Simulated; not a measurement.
## What a trial cell of Li2CuSn2 relaxes into

All numbers below come from DFT PBE, scalar-relativistic, plane waves, PAW. Cutoff 420 eV, Γ-centred k mesh, Gaussian smearing, no spin polarisation in the final step.

Li2CuSn2 was placed on the ThCr2Si2 structure type (I4/mmm, No. 139), with Cu in place of Th, Sn in place of Cr, Li in place of Si, at a guessed volume.

```yaml
crystal:
  lattice:
    - [-2.06954, 2.06954, 5.42998]
    - [2.06954, -2.06954, 5.42998]
    - [2.06954, 2.06954, -5.42998]
  atoms:
    - { symbol: Li, position: [0.62600, 0.62600, 0.00000] }
    - { symbol: Li, position: [0.37400, 0.37400, 0.00000] }
    - { symbol: Cu, position: [0.00000, 0.00000, 0.00000] }
    - { symbol: Sn, position: [0.25000, 0.75000, 0.50000] }
    - { symbol: Sn, position: [0.75000, 0.25000, 0.50000] }
```

Steps on the 6×6×6 mesh (5 atoms). 6 of 7 steps are shown, and the free energy counts from the last. Trial steps that were taken back and renewals of the plane-wave basis can be among the rows.

| step | ΔF (meV/atom) | V (Å³/atom) | P (GPa) | largest force component (eV/Å) |
| --- | --- | --- | --- | --- |
| 1 | 240.4 | 18.61 | 11.07 | 2.329 |
| 2 | 52.5 | 19.92 | 3.44 | 0.786 |
| 3 | 20.1 | 20.55 | 1.12 | 0.148 |
| 4 | 8.2 | 21.13 | 0.32 | 0.234 |
| 5 | 1.7 | 21.81 | -0.03 | 0.071 |
| 7 | 0.0 | 21.95 | -0.13 | 0.005 |

A final relaxation ran on a 12×12×12 mesh. The relaxed crystal, I4/mmm (No. 139):

```
Li Cu Sn
1.0
    -2.09336    2.09336    6.35964
     2.09336   -2.09336    6.35964
     2.09336    2.09336   -6.35964
Li Cu Sn
2 1 2
Direct
  0.59547 0.59547 0.00000
  0.40453 0.40453 0.00000
  0.00000 0.00000 0.00000
  0.25000 0.75000 0.50000
  0.75000 0.25000 0.50000
```

| Item | Value |
| --- | --- |
| Volume per atom | 22.30 Å³ |
| Density | 4.69 g/cm³ |
| Energy over the elements | 0.24 eV/atom |
| Gap on the 12×12×12 mesh | 0 eV (a metal) |

Energies over the elements count from the elements' standard structures at the same level, with no empirical corrections.

The final run used a 12×12×12 mesh on its 5-atom cell and 0.10 eV smearing. For metals, differences of a few meV/atom aren't resolved.

Symmetry constrained the relaxation, so the result can be a saddle point.

Cost: 3 runs of about 1.5 core-minutes in all, on AMD EPYC 9R45 (Zen 5) (shared hosts).